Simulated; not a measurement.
Computed with DFT PBE, scalar-relativistic, plane waves, PAW. Settings: cutoff 420 eV, Γ-centred meshes spaced at most about 0.3 Å⁻¹ (2π included), Gaussian smearing. No spin polarisation in the final relaxations.

All energies are static (0 K, no zero-point motion).

Two forms of BeH₂ were relaxed alike.

1.

```cif
data_structure
_symmetry_space_group_name_H-M 'C222_1'
_symmetry_Int_Tables_number 20
_cell_length_a 6.6840
_cell_length_b 7.2090
_cell_length_c 4.0478
_cell_angle_alpha 90.000
_cell_angle_beta 90.000
_cell_angle_gamma 90.000
_cell_volume 195.04
loop_
_atom_site_label
_atom_site_type_symbol
_atom_site_symmetry_multiplicity
_atom_site_Wyckoff_symbol
_atom_site_fract_x
_atom_site_fract_y
_atom_site_fract_z
_atom_site_occupancy
Be1 Be 8 c 0.69409 0.84102 0.63413 1
H1 H 8 c 0.67150 0.69359 0.40308 1
H2 H 4 a 0.79455 0.00000 0.50000 1
H3 H 4 b 0.50000 0.89026 0.75000 1
```

2.

```cif
data_structure
_symmetry_space_group_name_H-M 'Pmma'
_symmetry_Int_Tables_number 51
_cell_length_a 9.2265
_cell_length_b 4.3154
_cell_length_c 4.4333
_cell_angle_alpha 90.000
_cell_angle_beta 90.000
_cell_angle_gamma 90.000
_cell_volume 176.52
loop_
_atom_site_label
_atom_site_type_symbol
_atom_site_symmetry_multiplicity
_atom_site_Wyckoff_symbol
_atom_site_fract_x
_atom_site_fract_y
_atom_site_fract_z
_atom_site_occupancy
Be1 Be 4 j 0.38237 0.50000 0.21554 1
Be2 Be 2 c 0.00000 0.00000 0.50000 1
H1 H 2 b 0.50000 0.50000 0.00000 1
H2 H 2 f 0.25000 0.50000 0.03691 1
H3 H 8 l 0.38982 0.23308 0.39827 1
```

Question: Which is lower in energy, and by how much?

Answer: Cell 1 is lower, by 165 meV/atom. Cell 1 has space group C222_1 (No. 20), 8.1 Å³/atom and a gap of 5.49 eV on its mesh; cell 2 has space group Pmma (No. 51), 9.8 Å³/atom and a gap of 1.59 eV. The denser one is the lower, and pressure would at first widen the difference. In cell 1, Be is surrounded by 4 H at 1.42–1.43 Å; H on a site of symmetry 1 is surrounded by 2 Be at 1.42–1.43 Å; around H on a site of symmetry 2 lie 2 Be at 1.43 Å; 1 more site not described. In cell 2, Be on a site of symmetry m is surrounded by 4 H at 1.41–1.46 Å; around Be on a site of symmetry 2/m lie 4 H at 1.50 Å; around H on a site of symmetry 2/m lie 2 Be at 1.45 Å; 2 more sites not described. Both come from invented guesses. The part of the Crystallography Open Database at hand lists BeH2 in space group No. 72, which no cell shown has.

Kohn–Sham gaps at this level usually fall short of measured ones. With hydrogen, zero-point motion can shift such differences by 10 meV/atom or more. With atoms moved at random, C222_1 came back. Other cells relaxed within their symmetry can be saddle points.

Of two of the runs behind this (PBE cell relaxation; inputs of 12 to 18 atoms), the shorter needed 28 s of wall time and the longer 41 s, on one thread of Arm Neoverse V1 or Intel Xeon 6975P-C (Granite Rapids). Launch command: `dft run input.yaml --threads 1 --pin off --max-ram 2560MiB --backend cpu --events-out ev --progress --plain --runs-dir out`. The hosts were shared with other jobs. The program was a development build.
